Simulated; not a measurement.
All numbers below come from DFT PBE, scalar-relativistic, plane waves, PAW. All cells share a 420 eV cutoff and Γ-centred k meshes spaced at most about 0.3 Å⁻¹ (about 0.25 or finer for metals, 2π included). No spin polarisation.

These are static total energies at zero pressure.

Two relaxed structures of Mg5SnN2:

A.

```
Mg Sn N
1.0
     3.49965    0.00000    0.00000
     0.00000    4.19396    0.00000
     0.00000    0.00000    9.90475
Mg Sn N
5 1 2
Direct
  0.00000 0.00000 0.32163
  0.00000 0.50000 0.78768
  0.50000 0.50000 0.46466
  0.50000 0.00000 0.64469
  0.50000 0.00000 0.98115
  0.00000 0.50000 0.10847
  0.50000 0.50000 0.67736
  0.50000 0.00000 0.43238
```

B.

```
Mg Sn N
1.0
     3.43478    0.00000    0.00000
    -1.71739    2.97461    0.00000
     0.00000    0.00000   13.84584
Mg Sn N
5 1 2
Direct
  0.33333 0.66667 0.20647
  0.66667 0.33333 0.85250
  0.00000 0.00000 0.35920
  0.00000 0.00000 0.66239
  0.33333 0.66667 0.51718
  0.00000 0.00000 0.03764
  0.33333 0.66667 0.36023
  0.66667 0.33333 0.58771
```

Task: Which would you expect to be lower, and how large is the difference?

Result: They are level within the accuracy (5 meV/atom apart, with B the lower in these runs). A has space group Pmm2 (No. 25), 18.2 Å³/atom and no gap on its mesh; B has space group P3m1 (No. 156), 17.7 Å³/atom and no gap. Counting Mg or Sn atoms around N (for each partner element, those within 1.25 times its shortest distance or 1.15 times the sum of covalent radii, where it is the nearest in units of that sum or under 1.3; a slash parts the counts of unlike sites), A has N 5 and B has N 5/6. Both come from invented guesses.

The k mesh leaves some 4 meV/atom of noise in the energy of each metallic cell. Cells relaxed within their symmetry can be saddle points.
